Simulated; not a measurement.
## BiOCl (P4/nmm): how G0W0 depends on its starting point

One-shot GW is not self-consistent; how far does the start matter for BiOCl (P4/nmm)?

Method: G0W0 on several functionals, plane waves, PAW.

## (1) The starting structure

Symmetry: P4/nmm, No. 129, tetragonal system. The conventional cell has a = 3.886 Å, b = 3.886 Å, c = 7.349 Å, α = 90.00°, β = 90.00°, γ = 90.00°. Nearest to Bi lie 4 O at 2.31 Å and 4 Cl at 3.06 Å. Nearest to Cl lie 4 Bi at 3.06 Å. Nearest to O lie 4 Bi at 2.31 Å. Farther neighbours and most contacts between anions are not listed.

The cell and positions come from the Crystallography Open Database and are kept as given unless a step says otherwise. Spin-orbit coupling is left out unless a step names it. The default PAW set here is soft_2. Its files were made with PBE.

## (2) G0W0 on LDA

G0W0 replaces the xc potential by the self-energy, built once from these orbitals. Only a window of levels is corrected, while the sums run over the empty bands that the input names.

This step: G0W0 on LDA, plane waves, PAW.

Contents of input.yaml:

```yaml
crystal:
  lattice:
    - [3.88551, 0.0, 0.0]
    - [0.0, 3.88551, 0.0]
    - [0.0, 0.0, 7.3489]
  atoms:
    - { symbol: Bi, position: [0.5, 0.0, 0.32904] }
    - { symbol: Bi, position: [0.0, 0.5, 0.67096] }
    - { symbol: Cl, position: [0.0, 0.5, 0.1472] }
    - { symbol: Cl, position: [0.5, 0.0, 0.8528] }
    - { symbol: O, position: [0.0, 0.0, 0.5] }
    - { symbol: O, position: [0.5, 0.5, 0.5] }
kpoints:
  mp_grid: { grid: [4, 4, 2] }
hamiltonian:
  xc: lda
scf:
  occupations: { method: fixed }
gw:
  n_empty_bands: 878
  ecut_chi: 230.0
  qp_bands: [v2, c2]
  qp_kpoints: band_edges
  screening: { model: contour_deformation }
```

The run is started by

```bash
$ dft run input.yaml --threads 3 --pin off --max-ram 64512MiB --backend cuda --events-out ev --progress --plain --runs-dir out --devices 1 --max-vram 24GiB  # rebuilt from the run's record
```

Numbers of over 12 decimals in the logs are rounded to 6 here.

What it wrote:

```text
GPUs: using 1 of 1 available (devices: 1).
Engine: dft, x86_64-unknown-linux-gnu
Pseudopotentials: kind: paw
Pseudopotential: Bi, paw, valence charge 15, recommended cutoff 420 eV (normal), Bi.paw
Pseudopotential: Cl, paw, valence charge 7, recommended cutoff 420 eV (normal), Cl.paw
Pseudopotential: O, paw, valence charge 6, recommended cutoff 420 eV (normal), O.paw
Functional definition: SPW92
  exchange = slater_x
  correlation = pw_c
device memory: the entry about to start is reckoned to put 1.4 GiB on a device that reports 45.8 GiB free (of which the cap on the GPU budget leaves the run 24.0 GiB)
GPU FFT provider: cuFFT
GPU libraries: cuBLAS 13.8.2, cuFFT 12.4.0, cuSOLVER 12.3.4
Crystal: 6 atoms, lattice volume = 110.948 Å³
Basis set: ecut = 420 eV, 2177 PW (Γ)
Bands: 34, of which v1, the nominal top of the filled ones, is band 28 counted from 1 (27 counted from 0)
Symmetry: 16 space group operations
Space group: P4/nmm (ITA 129), of the structure as read, at distance tolerance 4.8e-5 Å
k-points: 12 of 32
Non-local potential: Bi, projectors of the file, l = 0: 2, l = 1: 2, l = 2: 2, l = 3: 2
Non-local potential: Cl, projectors of the file, l = 0: 2, l = 1: 2, l = 2: 2
Non-local potential: O, projectors of the file, l = 0: 2, l = 1: 2, l = 2: 1
PAW form: soft (Blöchl's): semilocal exchange-correlation on the pseudo side does not see the compensation charge
PAW frozen core: Bi, regenerated for the run's functional, and the local potential with it (the file was generated under x = pbe(κ = 0.804, μ = 0.219515), c = pbe(β = 0.066725))
PAW frozen core: Cl, regenerated for the run's functional, and the local potential with it (the file was generated under x = pbe(κ = 0.804, μ = 0.219515), c = pbe(β = 0.066725))
PAW frozen core: O, regenerated for the run's functional, and the local potential with it (the file was generated under x = pbe(κ = 0.804, μ = 0.219515), c = pbe(β = 0.066725))
PAW one-centre angular grid: Bi, 590 points (default); XC on 64 Gauss nodes
PAW one-centre angular grid: Cl, 110 points (default); XC on 64 Gauss nodes
PAW one-centre angular grid: O, 110 points (default); XC on 64 Gauss nodes
Initial density: superposition of atomic densities (neutral atoms: chi_scale 0, normalization atom), corrected by the library's trained network
Initial wavefunctions: pseudopotential atomic-orbital guess
GPU buffer pool allocated for 36450 grid points (all kernels)
GPU transforms: local potential and band sums: pruned to the plane-wave sphere, on 25×25×50
Functional: x = slater, c = lda
SCF iter   1: F=—  HF=-27373.204448 eV  |F-HF|=—  |Δ(HF+E_count)|=         —  Δρ=1.24e-2  dr2=1.69e-1  ethr=1.77e-3  ⟨swp⟩=5.0  Hψ=1546  notcnv=0  defer=46
preconditioner: auto → Resta (q_TF=auto, 2.434 Å⁻¹)  ε∞=3.6  [insulator: Δε(μ)=2.421 eV  Ē_g=16.512 eV  n_scr=28 (ndim 8)  ℏωp=26.4 eV  f_vac=0.006  ε∞_Penn≈3.6]
SCF iter   2: F=—  HF=-27373.167377 eV  |F-HF|=—  |Δ(HF+E_count)|=   3.71e-2  Δρ=5.61e-3  dr2=3.53e-2  ethr=3.02e-4  ⟨swp⟩=2.2  Hψ=741  notcnv=0  defer=48
SCF iter   3: F=—  HF=-27373.161084 eV  |F-HF|=—  |Δ(HF+E_count)|=   6.29e-3  Δρ=2.38e-3  dr2=5.14e-3  ethr=6.30e-5  ⟨swp⟩=2.0  Hψ=573  notcnv=0  defer=48
SCF iter   4: F=—  HF=-27373.159998 eV  |F-HF|=—  |Δ(HF+E_count)|=   1.09e-3  Δρ=9.98e-4  dr2=1.02e-3  ethr=9.17e-6  ⟨swp⟩=1.8  Hψ=423  notcnv=0  defer=48
SCF iter   5: F=—  HF=-27373.159741 eV  |F-HF|=—  |Δ(HF+E_count)|=   2.57e-4  Δρ=1.91e-4  dr2=3.92e-5  ethr=1.83e-6  ⟨swp⟩=2.6  Hψ=536  notcnv=0  defer=29
SCF iter   6: F=—  HF=-27373.159735 eV  |F-HF|=—  |Δ(HF+E_count)|=   5.46e-6  Δρ=3.05e-5  dr2=9.91e-7  ethr=6.99e-8  ⟨swp⟩=2.7  Hψ=601  notcnv=0  defer=22
SCF iter   7: F=-27373.159735 eV  HF=-27373.159735 eV  |F-HF|=4.50e-9  |Δ(HF+E_count)|=   2.37e-7  Δρ=4.28e-6  dr2=2.75e-8  ethr=1.79e-10  ⟨swp⟩=9.2  Hψ=1770  notcnv=0
SCF 1 converged in 7 iterations: F = -27373.159735 eV  dr2 = 2.75e-8
  greatest PAW one-centre occupation: 0.991 electrons in one spin orbital (limit 2), on the Bi atom at site 1 (counted from 0), in its partial waves of l = 2
device memory: the entry about to start is reckoned to put 1.9 GiB on a device that reports 45.8 GiB free (of which the cap on the GPU budget leaves the run 24.0 GiB)
NSCF: frozen V_eff on 12 k-points
the band table was solved once the SCF had ended and its energy, with any forces and stress, was formed, with the checks that follow a solve (1613 applications of the Hamiltonian). They found nothing against the state; the energy, forces and stress were not computed again (output.eigenvalues in the input reference)
device memory: the entry about to start is reckoned to put 5.3 GiB on a device that reports 45.8 GiB free (of which the cap on the GPU budget leaves the run 24.0 GiB)
NSCF: frozen V_eff on 12 k-points
G₀W₀ screening: q 1/12
[... further progress lines ...]
SCF converged after 7 iterations
Free energy (F): -27373.159735 eV
Harris-Foulkes:  -27373.159735 eV  (|F-HF|=4.50e-9)
Internal energy: -27373.159735 eV  (E = F + TS)
E sigma→0 (E₀):  -27373.159735 eV
Fermi energy:    7.520125 eV
--- Per-component energies (eV) ---
  E_band       = -210.405073
  E_kinetic    = 1273.331199
  E_local      = -4735.484706  (includes V_loc(G=0)·N_el)
  E_nonlocal   = 1296.615411
  E_hartree    = 1662.565846
  E_xc         = -660.007034
  E_vxc        = -721.134509  (∫ρ·V_xc dr)
  E_paw        = -22249.856456  (= ΣΔE_a)
  E_vpaw       = -648.873067  (= ΣTr[D̂ρ^β])
  E_aug_tail   = 0.004217  (compensation charges beyond the density's cutoff)
  E_ewald      = -3960.893269
  E_core_change = 0.565057  (= ΣΔE_core)
  E_smearing   = -0.000000  (= −TS)
  E_closure    = -0.000000  (closes the sum)
  Σ components = -27373.159735   (vs F -27373.159735, Δ=0.00e0)
--- Band table (eV; the first three rows and the last of 12) ---
  k-point 0: bands = [... 24 lower, 6.5547, 6.5547, 6.6140, 6.8038, 10.5917, 11.2706, 12.8213, 12.8213, ... 2 higher]
  k-point 1: bands = [... 24 lower, 6.8425, 6.8425, 7.1952, 7.2400, 10.0904, 10.4306, 12.8319, 12.8319, ... 2 higher]
  k-point 2: bands = [... 24 lower, 6.5821, 7.0880, 7.1954, 7.3186, 11.8077, 12.1687, 12.3415, 12.5179, ... 2 higher]
  k-point 11: bands = [... 24 lower, 6.2078, 6.2078, 6.9270, 6.9270, 12.0294, 12.0294, 13.5504, 13.5504, ... 2 higher]
--- G₀W₀: contour deformation, 7 samples at zero and on the imaginary axis and 1 off it, 32 q-points, 878 empty bands' worth ---
  eigenvalues of the whole cell's RPA ε∞ on this k-mesh (on a slab, of 1 + 4πα/V) = 5.2808, 6.6016, 6.6016; static W/v taken at q = 0 is 0.163179
  bands read: the sum over 906 bands ends inside a degenerate multiplet in 2 slots, whose members it reads at an even weight; the widest, k=0: bands 906 to 907 (counted from 1) at 1/2 each
  gw.qp_kpoints: band_edges: 12 of 12 stored k-points solved, in 2 passes; an edge of the gap read off the rows below is read off those points alone
    ik  band        ε_KS         Σx   Σc(E_QP)       V_xc       Z   E_QP_lin       E_QP  E_QP is
     0    27      6.6140   -21.2356     3.1603   -17.3162  0.7400     5.8445     5.8550  root
     0    28      6.8038   -21.6441     2.5769   -18.3828  0.7495     6.1121     6.1195  root
     0    29     10.5917   -10.9627    -3.9579   -15.4571  0.8057    11.1310    11.1282  root
     0    30     11.2706   -10.9516    -3.9429   -15.4379  0.7989    11.8169    11.8139  root
     1    27      7.1952   -23.7000     3.2615   -19.8728  0.7387     6.6246     6.6294  root
     1    28      7.2400   -21.1029     2.5678   -17.5574  0.7500     6.2457     6.2623  root
     1    29     10.0904    -9.9321    -3.7725   -14.2155  0.8108    10.6036    10.6013  root
     1    30     10.4306    -9.5404    -4.0999   -14.2123  0.8142    11.0058    11.0027  root
     2    27      7.1954   -22.5333     2.5794   -19.3450  0.7500     6.5813     6.5865  root
     2    28      7.3186   -21.7944     2.6525   -18.3099  0.7486     6.4758     6.4867  root
     2    29     11.8077   -11.4421    -4.0100   -16.1020  0.7913    12.4621    12.4576  root
     2    30     12.1687   -10.9084    -4.2725   -15.8330  0.7915    12.8259    12.8207  root
     3    27      7.0303   -21.4861     2.7767   -17.8291  0.7462     6.1366     6.1500  root
     3    28      7.4239   -22.8460     2.5775   -19.6469  0.7496     6.7970     6.8023  root
     3    29     11.5658   -11.5974    -3.8925   -16.0989  0.7909    12.1788    12.1749  root
     3    30     11.8146   -11.1153    -4.1300   -15.8724  0.7937    12.4461    12.4417  root
     4    27      7.5056   -22.0437     2.2941   -19.0305  0.7552     6.7793     6.7865  root
     4    28      7.5056   -22.0437     2.2941   -19.0305  0.7552     6.7793     6.7865  root
     4    29     12.0905   -11.2908    -3.9747   -15.8745  0.7901    12.7036    12.6995  root
     4    30     12.0905   -11.2908    -3.9747   -15.8745  0.7901    12.7036    12.6995  root
     5    27      7.5201   -21.8738     2.3857   -18.7285  0.7540     6.7523     6.7606  root
     5    28      7.5201   -21.8738     2.3857   -18.7285  0.7540     6.7523     6.7606  root
     5    29     11.8866   -10.9122    -3.9524   -15.4558  0.7946    12.4816    12.4779  root
     5    30     11.8866   -10.9122    -3.9524   -15.4558  0.7946    12.4816    12.4779  root
[...]
10    27      6.9266   -26.1317     4.3126   -21.4114  0.7215     6.5163     6.5189  root
    10    28      6.9266   -26.1317     4.3126   -21.4114  0.7215     6.5163     6.5189  root
    10    29     11.6114   -10.8820    -4.0110   -15.4740  0.8003    12.1958    12.1924  root
    10    30     11.6114   -10.8820    -4.0110   -15.4740  0.8003    12.1958    12.1924  root
    11    27      6.9270   -26.1275     4.3090   -21.4107  0.7216     6.5166     6.5192  root
    11    28      6.9270   -26.1275     4.3090   -21.4107  0.7216     6.5166     6.5192  root
    11    29     12.0294   -12.2410    -4.0147   -16.8096  0.7901    12.5865    12.5833  root
    11    30     12.0294   -12.2410    -4.0147   -16.8096  0.7901    12.5865    12.5833  root
```

The job ended after 30 s (1 × NVIDIA H100 80GB HBM3 (shared by 3 runs) with 3 threads of AMD EPYC 7R13 (Zen 3), shared host; peak memory 2.9 GiB; 55 s of CPU time).

In the SCF lines HF is the Harris–Foulkes energy and dr2 the Hartree energy of the density residual, in eV; the loop may stop once dr2 is under the threshold and the program's other checks hold. Hψ counts applications of the Hamiltonian.

This step gave:

```
bands summed                                 : 906
RPA ε∞ on this mesh (eigenvalues)            : 5.281, 6.602, 6.602
plane waves in the screening matrix          : 895
q-points in the mesh                         : 32
G0W0 gap on the mesh                         : 3.799 eV
k of the valence top                         : 0, 0.25, -0.5
k of the conduction bottom                   : 0, 0, -0.5
starting gap on the mesh                     : 2.570 eV
Z at the valence top                         : 0.7496
Z at the conduction bottom                   : 0.8108
least direct G0W0 gap on the computed points : 3.972 eV
```

The gap on the mesh goes from 2.57 eV to 3.80 eV, a correction of +1.23 eV, though a band edge has moved to another state.

[end of part 1 of 2]

[Paths, hosts, dates, memory and timing lines, banners, echoed tables and standing remarks are left out of the program output.]

[Logs are printed without paths, hosts, clocks, repeated set-up lines and the standing remarks that a program may print on its own settings, such as how far it seeks lower states.]

[Runs of the session that timed out or met a known fault of the program may be left out.]

[Cells called generated may have been cut or substituted from an entry of the Crystallography Open Database or the Materials Project.]

[Hosts, paths, dates, database ids (printed as entryN), source tags and the programs' standing remarks are cut or masked in the printed files.]
